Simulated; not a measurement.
SnI2 (3R-MoS2 type), relaxed with r2SCAN+rVV10, was run under altered settings. All numbers are computed, without spin polarisation but where a row says otherwise.

```xyz
3
Lattice="2.1567 1.2452 7.4319 -2.1567 1.2452 7.4319 0.0000 -2.4904 7.4319" Properties=species:S:1:pos:R:3 pbc="T T T"
Sn    0.0000    0.0000   -0.0001
I     0.0000    0.0000    9.4609
I     0.0000    0.0000    5.4031
```

The base run's other keys:
```yaml
kpoints:
  mp_grid: { grid: [6, 6, 6] }
hamiltonian:
  xc: pbe
scf:
  occupations: { method: fixed }
  n_extra_bands: 4
```

It takes 7 iterations with 2311 plane waves at 420 eV and 32 k points, and leaves a mean stress of +1.26 GPa. The gap over this mesh is 1.730 eV. It ran on 4 threads of Arm Neoverse N1 (shared host).

Outcomes, with energy and stress as changes against the base:
```csv
setting,outcome,ΔF (meV/atom),Δ mean stress (GPa),gap on the mesh (eV),iterations,wall time
scf.occupations: methfessel_paxton 0.2,converged,0.0,0.00,1.730,7,5.6 s
scf.occupations: gaussian 0.2,converged,0.0,0.00,1.730,7,5.6 s
"kpoints.mp_grid.grid: [2, 2, 2]",converged,+169,+1.57,1.694,7,1.1 s
scf.mixing.beta: 0.05,converged,0.0,0.00,1.730,11,6.1 s
accuracy: high,converged,0.0,0.00,1.730,10,6.4 s
basis.ecutwfc: 250,"converged, warned",+799,+0.12,1.753,7,2.6 s
scf.occupations: methfessel_paxton 0.05,converged,0.0,0.00,1.730,7,5.7 s
scf.n_extra_bands: 0,converged,0.0,0.00,1.730,6,4.3 s
scf.n_extra_bands: 1,converged,0.0,0.00,1.730,6,4.2 s
scf.occupations: fermi_dirac 0.2,converged,-0.6,-0.01,1.730,7,5.4 s
basis.ecutrho_ratio: 8,converged,0.0,0.00,1.730,7,5.2 s
scf.occupations: methfessel_paxton 0.5,"converged, warned",+0.4,+0.01,1.729,7,5 s
basis.ecutwfc: 500,converged,-0.8,0.00,1.730,7,7.3 s
```
A dash marks a value that wasn't obtained or can't be compared. Stress is positive in compression. The base took 8.8 s.

- kpoints.mp_grid.grid: [2, 2, 2]. The free energy moves by +169 meV an atom, the mean stress by +1.57 GPa and the gap on the mesh by -0.036 eV (to 1.694). The mesh is too coarse.
- basis.ecutwfc: 250. 1081 plane waves in place of 2311. The free energy moves by +799 meV an atom, the mean stress by +0.12 GPa and the gap on the mesh by +0.024 eV (to 1.753). The basis is too small: these are errors of the cutoff. Warned: cutoff below recommended.
- scf.occupations: methfessel_paxton 0.5. Energy, stress and gap stay within 1 meV an atom, 0.1 GPa and 0.005 eV of the base. The term −TS is +3.4 meV an atom, of a sign that arises since this scheme's broadening is partly negative. Warned: smearing energy in gap.

Within 1 meV an atom, 0.1 GPa and 0.005 eV of the base stay: scf.occupations: methfessel_paxton 0.2; scf.occupations: gaussian 0.2; scf.mixing.beta: 0.05; accuracy: high; scf.occupations: methfessel_paxton 0.05; scf.n_extra_bands: 0; scf.n_extra_bands: 1; scf.occupations: fermi_dirac 0.2; basis.ecutrho_ratio: 8; scf.occupations: methfessel_paxton 0.5; basis.ecutwfc: 500.

No spin-orbit coupling is included; it can move band edges with weight on the heavy atoms by tenths of an eV.
